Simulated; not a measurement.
73Ge nuclear quadrupole resonance in Ge2Pt under strain

Cell: a structure deposited in the COD, relaxed with PBE at fixed cell and then changed (z compressed by 1 %, ions relaxed).

```
Ge Pt
1.0
     5.77900    0.00000    0.00000
     0.00000    6.19700    0.00000
     0.00000    0.00000    2.88486
Ge Pt
4 2
Direct
  0.16452 0.62833 0.00000
  0.83548 0.37167 0.00000
  0.33548 0.12833 0.50000
  0.66452 0.87167 0.50000
  0.00000 0.00000 0.00000
  0.50000 0.50000 0.50000
```

Sites (sets of like atoms) are named by element and the number of their first atom in this list.

Computed with an electronic-structure code: DFT, PBE, plane waves and PAW, scalar-relativistic, 420 eV cutoff, Γ-centred 8×8×16 k-points, Fermi–Dirac smearing 0.05 eV.

73Ge: I = 9/2, Q = -196.0 mb (year-2017 value). Static lattice, zero field.

Question: The simulated lines lie at 3.64, 4.65, 5.40, 7.49 MHz. What are |C_Q|, η and |V_zz| at Ge?

Answer: For I = 9/2 and η = 0 the lines are |C_Q|/24 times 1, 2, 3 and 4; η shifts the lowest up most. Here |C_Q| = 46.1 MHz, η = 0.56 and |V_zz| = 9.73 × 10²¹ V/m². The calculation gives V_zz positive; the lines don't show the sign. The site has 3 Ge at 2.48–2.88 Å, 3 Pt at 2.49–2.54 Å.

With no gap above 0.1 eV, as in a metal, the gradients converge slowly in k; expect changes of a tenth or more on a denser mesh. Without spin–orbit coupling the gradients at and beside Pt can be off by some per cent, at some sites by more. At this changed cell the PBE pressure is 7 GPa.

The run behind this (6 atoms in its input) needed 55 s of wall time on one thread of AMD EPYC 9R45 (Zen 5), with a peak memory of 1.3 GiB. Launch command: `dft run input.yaml --threads 1 --pin off --max-ram 3072MiB --backend cpu --events-out ev --progress --plain --runs-dir out`. The host was shared, so the time is rough. The program was a development build.
